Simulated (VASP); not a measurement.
Input of a VASP 6.6.1 run:

The input INCAR:

```
  ALGO = Normal
  EDIFF = 1E-6
  ENCUT = 520
  GGA = PS
  ISIF = 2
  ISMEAR = 0
  LASPH = T
  LCHARG = F
  LREAL = F
  LWAVE = F
  NBANDS = 15
  NELM = 100
  PREC = Accurate
  SIGMA = 0.05
```

Contents of KPOINTS:

```
k-points
0
Gamma
  8 8 8
```

Contents of POSCAR:

```
YP
1.0
    0.0000000000      3.1042969274      3.1042969274
    3.1042969274      0.0000000000      3.1042969274
    3.1042969274      3.1042969274      0.0000000000
Y P
1 1
Direct
    0.0000000000      0.0000000000      0.0000000000
    0.2500000000      0.2500000000      0.2500000000
```

Potentials or basis: VASP PAW PBE potentials, release 64 (Y_sv, P).

Run with:

```sh
$ cat potpaw_PBE.64/Y_sv/POTCAR potpaw_PBE.64/P/POTCAR > POTCAR
$ mpirun -np 1 vasp_std > vasp.out
```

Task: Estimate the pressure.

Result: 0.4 GPa.

Task: Estimate the band gap on the k mesh.

Result: 1.50 eV, direct.

Caveat: the PAW data sets were made with another functional, which shifts forces and pressure a little. A hybrid or GW would open this gap; PBEsol tends to underestimate it.

The PBEsol single point behind this (2 atoms in its input) took 15 s on one MPI rank of Intel Xeon 6975P-C (Granite Rapids). The host was shared with other jobs.
